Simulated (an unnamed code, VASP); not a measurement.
## One calculation of SrTe, two programs

```
Sr Te
1.0
     4.47216    0.00000    0.00000
    -2.23608    3.87300    0.00000
     0.00000    0.00000    4.14476
Sr Te
1 1
Direct
  0.00000 0.00000 0.00000
  0.66667 0.33333 0.50000
```

Alike in both runs: functional PBEsol; k mesh 8 × 8 × 8; occupations gaussian, width 0.05 eV; no spin polarisation.

The unnamed code relaxed the structure, and its values are those at the end. VASP's run is a single point on that final structure, the one shown.

|  | VASP | unnamed code |
| --- | --- | --- |
| version | VASP 6.6.1 | unnamed code |
| potentials or method | VASP PAW PBE potentials, release 64 (Sr_sv, Te) | scalar-relativistic, plane waves, PAW |
| plane-wave cutoff (eV) | 520 | 420 |
| valence electrons in the cell | 16 | 26 |

VASP gave:

| Quantity | Value |
| --- | --- |
| gap on the k mesh at the Fermi level (eV) | 1.67 |
| least direct gap on the mesh (eV) | 1.67 |
| pressure (GPa) | 0.8 |

Q: What did the unnamed code give for the same quantities?

A: gap on the k mesh at the Fermi level (eV): 1.69; least direct gap on the mesh (eV): 1.69; pressure (GPa): 0.7.

The two sets of potentials don't hold the same shells in valence.

Caveats: the PAW data sets were made with another functional, which shifts forces and pressure a little (VASP); spin-orbit coupling is left out, which moves the levels of the heavy elements. A k mesh can miss the band edges.
